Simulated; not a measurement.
**Equation of state of lead, fcc**

Computed with DFT, PBEsol, plane waves (420 eV) with PAW, scalar-relativistic. (PAW data from PBE, frozen cores regenerated.)

The cell is scaled uniformly from the relaxed one, with fractional coordinates and shape fixed. Energies are extrapolated to zero smearing, pressures are those at the given smearing. Magnetic state: spin not included.

| V (Å³/atom) | E − E₀ (meV/atom) | P (GPa) |
| --- | --- | --- |
| 26.313 | 86.8 | 8.62 |
| 27.509 | 36.4 | 5.13 |
| 28.706 | 9.1 | 2.39 |
| 29.902 | 0.1 | 0.22 |
| 31.098 | 5.3 | -1.49 |
| 32.294 | 21.9 | -2.85 |
| 33.490 | 47.5 | -3.93 |

(1) Fit a third-order Birch-Murnaghan equation.

## Answers

(1) V₀ = 30.01 Å³/atom, B₀ = 47 GPa, B₀′ = 4.9.

Cost: 7 timed runs behind this (PBEsol equation of state) took 1.6 to 1.8 s of wall time each (median 1.7 s), on 4 threads (processor not recorded). The program was a development build.
